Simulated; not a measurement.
## Which starts lead to the lowest Ta6Mo cell?

The calculation used DFT PBE, scalar-relativistic, plane waves, PAW. The screen uses 420 eV, coarse Γ-centred meshes (up to 0.6 Å⁻¹ on the start cell), Gaussian smearing of 0.2 eV, tolerances of 0.08 eV/Å and 0.8 GPa and 16 steps at most, with the symmetry of each start kept. No spin polarisation. Energies are free energies per atom, good to about 0.1 eV/atom between metallic cells, end volumes are rough, and groups of ends are read at 0.1 Å.

The candidates are structure types from databases with the species swapped, cells proposed by chemical analogy and random cells on Wyckoff sites, with guessed sizes.

```tsv
#	made from	sites	V start (Å³/atom)
1	TcF6 cell (I4/mmm)	Ta 8i, 4e; Mo 2a	22.6
2	proposed by analogy (R-3m)	Ta 6c, 6c, 6c; Mo 3a	17.6
3	random sites (Fm-3m)	Ta 24e; Mo 4a	20.4
4	proposed by analogy (R-3)	Ta 18f; Mo 3a	17.6
5	random sites (Fm-3m)	Ta 24d; Mo 4b	16.7
6	SmC6 cell (P6/mmm)	Ta 6k; Mo 1a	13.7
7	SiB6 cell (Pm-3m)	Ta 6f; Mo 1a	19.4
8	random sites (Pm-3m)	Ta 6e; Mo 1a	20.5
9	CaB6 cell (Pm-3m)	Ta 6e; Mo 1b	17.1
10	random sites (F-43m)	Ta 24g; Mo 4b	20.1
11	random sites (R-3m)	Ta 18f; Mo 3b	18.8
12	random sites (Pm-3m)	Ta 6f; Mo 1b	20.2
13	Zn6Mo cell (Fm-3m)	Ta 24d; Mo 4a	17.7
14	RhF6 cell (Im-3m)	Ta 12e; Mo 2a	22.6
```

**Question.** Which candidates end lowest after the short relaxation, and how do the others rank?

**Answer.** The lowest end has space group R-3m (No. 166) and 17.9 Å³/atom; only candidate 2 reaches it. The lowest start before relaxing, candidate 2, is that one. 1 other end lies within 0.1 eV/atom of it, so the top isn't resolved yet.

```
 #  E start (eV/atom)  E end (eV/atom)  end group  V end (Å³/atom)       finished  same end as
 2               0.01             0.00       R-3m             17.9            yes            -
 4               0.03             0.01        R-3             17.9            yes            -
 5               0.98             0.65      Fm-3m             19.8            yes            -
10               0.89             0.65      Fm-3m             19.9            yes            5
13               0.79             0.65      Fm-3m             19.9            yes            5
11               5.64             1.26       R-3m             21.7            yes            -
 3               2.37             1.69      Fm-3m             25.4            yes            -
14               4.65             2.29      Im-3m             25.2            yes            -
 1               4.76             2.29      Im-3m             25.4            yes           14
 6              35.63             2.88     P6/mmm             17.5  stopped early            -
 9              10.11             3.49      Pm-3m             36.4            yes            -
 7               8.17             3.49      Pm-3m             36.2            yes            9
 8              16.84             3.66      Pm-3m             53.6            yes            -
12              17.52             3.66      Pm-3m             53.6            yes            8
```

Energies count from the lowest end; groups are read at 0.1 Å. Cells stopped early, at the step cap or the time limit, are upper bounds. Ends are matched loosely, so a merged end can be a slightly distorted copy, and ends listed apart can be strained forms of one structure.

These runs have no spin–orbit coupling, which can matter for Ta. A magnetic state wasn't ruled out in cells without spin, among them R-3, Fm-3m. The runs shown took about 9.9 CPU minutes on Arm Neoverse V2, a shared host. Some types were kept out of the candidates beforehand, so the set may lack a known form.
